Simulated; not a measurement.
Zincblende LaSb was relaxed with 5 functionals, cell and atoms free, the symmetry of the start kept (meshes: PBE 6×6×6, r2SCAN 6×6×6, PBEsol 6×6×6, LDA 6×6×6, HSE06 4×4×4). The structure was generated, not taken from experiment, and needn't be the ground state; spin polarisation is off.

The PBEsol result:
```
La Sb
1.0
     0.00000    3.59087    3.59087
     3.59087    0.00000    3.59087
     3.59087    3.59087    0.00000
La Sb
1 1
Direct
  0.00000 0.00000 0.00000
  0.25000 0.25000 0.25000
```

Space group F-43m (No. 216), cubic; conventional cell a = 7.182 Å, 46.30 Å³ an atom. La has 4 Sb at 3.11 Å; Sb has 4 La at 3.11 Å.

(1) How does the cell change with HSE06?

(2) What lattice does r2SCAN give?

(3) Held at the r2SCAN cell, what mean stress do LDA and PBE find, and does its sign point to their own minimum?

Results:

(1) a = 7.265 Å; the volume differs by +3.5 % from PBEsol's. La is surrounded by 4 Sb at 3.15 Å; Sb is surrounded by 4 La at 3.15 Å.

(2) a = 7.274 Å; the volume differs by +3.9 % from PBEsol's. La is surrounded by 4 Sb at 3.15 Å; Sb is surrounded by 4 La at 3.15 Å.

(3) Yes. LDA -2.18 GPa, and its relaxed volume is -6.4 % from r2SCAN's; PBE +0.11 GPa, and its relaxed volume is +0.4 % from r2SCAN's. Compression counts positive, so a positive stress asks for a larger cell.

Wall-clock times with 2 atoms in the input: LDA single point, 1.8 s; PBE band structure, 3.2 s; PBEsol relaxation, 5.6 s; LDA relaxation, 7.3 s; r2SCAN relaxation, 8.5 s; PBE relaxation, 9.1 s; HSE06 relaxation, 59 s. They ran on 2 threads (processor not recorded). Each time covers all that its run computed. The program was a development build.
